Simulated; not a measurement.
## AlAs and its competing phases

The calculation used DFT PBE, scalar-relativistic, plane waves, PAW. Settings: cutoff 420 eV, Γ-centred meshes spaced at most about 0.3 Å⁻¹, and about 0.25 Å⁻¹ or finer for metals (2π included), Gaussian smearing. No spin polarisation.

Formation energies are uncorrected and refer to the elements' standard structures at the same level.

All energies are static (0 K, no zero-point motion). The reference form of As is held partly by dispersion forces, which this level lacks.

The competitors are the elements and 1 reference phase of this chemical system (from databases or known types: AlAs), relaxed at the same level; other known phases may be missing.

The candidate was reached from: close-packed anion layers stacked ABCB.

Space group P6_3/mmc (No. 194). a = 3.788 Å, b = 3.788 Å, c = 11.975 Å, α = 90.00°, β = 90.00°, γ = 120.00°
| atom | site | symmetry | x | y | z |
| --- | --- | --- | --- | --- | --- |
| Al | 4f | 3m. | 0.3333 | 0.6667 | 0.8739 |
| As | 2c | -6m2 | 0.6667 | 0.3333 | 0.7500 |
| As | 2a | -3m. | 0.0000 | 0.0000 | 0.0000 |

Task: Where does it stand against these competitors?

Result: Not the lowest form: another structure of the same formula lies lower. Its formation energy is -0.223 eV/atom. The lowest competing phase at this composition is this:

```csv
phase,space group,source,share of atoms,ΔE_f (eV/atom)
AlAs,F-43m (No. 216),COD,1.0000,-0.487
```

The candidate lies 0.26 eV/atom above this phase. The candidate matches no cell in the subsets of the Crystallography Open Database and the Materials Project at hand. The margin is far too high for a likely synthesis.
